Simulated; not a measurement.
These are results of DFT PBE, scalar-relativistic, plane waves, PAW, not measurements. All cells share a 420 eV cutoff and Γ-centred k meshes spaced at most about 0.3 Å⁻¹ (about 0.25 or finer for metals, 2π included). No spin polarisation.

All energies are static (0 K, no zero-point motion).

Two forms of Zr₃GeTe₄ were relaxed alike.

A.

```yaml
crystal:
  lattice:
    - [1.95680, 1.12976, 18.14060]
    - [-1.95680, 1.12976, 18.14060]
    - [0.00000, -2.25952, 18.14060]
  atoms:
    - { symbol: Zr, position: [0.19561, 0.19561, 0.19561] }
    - { symbol: Zr, position: [0.80439, 0.80439, 0.80439] }
    - { symbol: Zr, position: [0.00000, 0.00000, 0.00000] }
    - { symbol: Ge, position: [0.50000, 0.50000, 0.50000] }
    - { symbol: Te, position: [0.10394, 0.10394, 0.10394] }
    - { symbol: Te, position: [0.89606, 0.89606, 0.89606] }
    - { symbol: Te, position: [0.29969, 0.29969, 0.29969] }
    - { symbol: Te, position: [0.70031, 0.70031, 0.70031] }
```

B.

```yaml
crystal:
  lattice:
    - [3.93618, 0.00000, 0.00000]
    - [0.00000, 3.95499, 0.00000]
    - [0.00000, 0.00000, 13.33015]
  atoms:
    - { symbol: Zr, position: [0.00000, 0.50000, 0.65881] }
    - { symbol: Zr, position: [0.50000, 0.50000, 0.41741] }
    - { symbol: Zr, position: [0.50000, 0.00000, 0.80028] }
    - { symbol: Ge, position: [0.00000, 0.00000, 0.12688] }
    - { symbol: Te, position: [0.00000, 0.00000, 0.34319] }
    - { symbol: Te, position: [0.00000, 0.50000, 0.88718] }
    - { symbol: Te, position: [0.50000, 0.50000, 0.18554] }
    - { symbol: Te, position: [0.50000, 0.00000, 0.58071] }
```

Problem. Which form is favoured at zero pressure, and by what margin per atom?

Solution. A is lower, by 289 meV/atom. A has space group R-3m (No. 166), 30.1 Å³/atom and no gap on its mesh; B has space group Pmm2 (No. 25), 25.9 Å³/atom and no gap. Counting Ge or Te atoms around Zr (for each partner element, those within 1.25 times its shortest distance or 1.15 times the sum of covalent radii, where it is the nearest in units of that sum or under 1.3; a slash parts the counts of unlike sites), A has Zr 6 and B has Zr 5/7. In A, Zr on a site of symmetry 3m has 3 Ge at 2.75 Å and 3 Te at 2.91 Å; Ge has 6 Zr at 2.75 Å; Te on its first site is surrounded by 3 Zr at 2.91 Å; 2 more sites not described. In B, Zr on its first site has 5 Te at 2.98–3.04 Å and 4 Zr at 3.37 Å; Ge has 5 Te at 2.88–2.90 Å; Te on its first site has 1 Ge at 2.88 Å and 4 Zr at 2.96 Å; 5 more sites not described. Both come from invented guesses.

No dispersion correction is applied, so the spacing and binding between layers, chains or molecules are poorly described (R-3m, Pmm2), and this can change margins and order among such cells. These runs have no spin–orbit coupling, which can matter for Te. Cells relaxed within their symmetry can be saddle points.
